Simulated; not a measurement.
Theory: DFT PBE, scalar-relativistic, plane waves, PAW. All cells share a 420 eV cutoff and Γ-centred k meshes spaced about 0.3 Å⁻¹ or finer (0.25 for metals, 2π included). No spin polarisation.

These are static total energies at zero pressure.

Two forms of Be₃Te₂Se were relaxed alike.

A.

```xyz
6
Lattice="-1.9491 1.9491 8.2420 1.9491 -1.9491 8.2420 1.9491 1.9491 -8.2420" Properties=species:S:1:pos:R:3 pbc="T T T"
Be    0.0000    1.9491    4.1210
Be    1.9491    0.0000    1.2297
Be    1.9491    0.0000    7.0123
Te    0.0000    0.0000   10.9211
Te    0.0000    0.0000    5.5629
Se    0.0000    0.0000    0.0000
```

B.

```xyz
12
Lattice="5.8202 -3.3557 0.0000 5.8202 3.3557 0.0000 0.0000 0.0000 6.3953" Properties=species:S:1:pos:R:3 pbc="T T T"
Be    3.9979    1.1932    0.7257
Be    7.6425    1.1932    0.7257
Be    5.8202   -2.3624    0.8916
Be    7.6425   -1.1932    3.9234
Be    3.9979   -1.1932    3.9234
Be    5.8202    2.3624    4.0893
Te    7.7308   -1.1323    6.3678
Te    3.9096   -1.1323    6.3678
Te    7.7308    1.1323    3.1701
Te    3.9096    1.1323    3.1701
Se    5.8202    2.2814    6.3778
Se    5.8202   -2.2814    3.1801
```

Task: Which would you expect to be lower, and how large is the difference?

Result: B is lower, by 7 meV/atom. A has Te and Se ordered on zinc blende sites, space group I-4m2 (No. 119), 20.9 Å³/atom and a gap of 2.04 eV on its mesh; B has Te and Se ordered on wurtzite sites, space group Cmc2_1 (No. 36), 20.8 Å³/atom and a gap of 2.50 eV. In A, Be on a site of symmetry -4m2 is surrounded by 4 Te at 2.42 Å; Te has 4 Be at 2.42–2.43 Å; around Se lie 4 Be at 2.30 Å; 1 more site not described. In B, Be on a site of symmetry 1 is surrounded by 1 Se at 2.25 Å and 3 Te at 2.45 Å; Te has 4 Be at 2.45 Å; around Se lie 4 Be at 2.25–2.29 Å; 1 more site not described. Both come from trial cells of a structure search.

These runs have no spin–orbit coupling, which can matter for Te. Kohn–Sham gaps at this level usually fall short of measured ones. The missing spin–orbit coupling can work the other way here. With atoms moved at random, A and B came back.

Of two of the runs behind this (PBE cell relaxation; inputs of 6 to 12 atoms), the shorter took 66 s of wall time and the longer 83 s, on one thread of Intel Xeon 6975P-C (Granite Rapids). Launch command: `dft run input.yaml --threads 1 --pin off --max-ram 2560MiB --backend cpu --events-out ev --progress --plain --runs-dir out`. The hosts were shared, so the times are rough. The program was a development build.
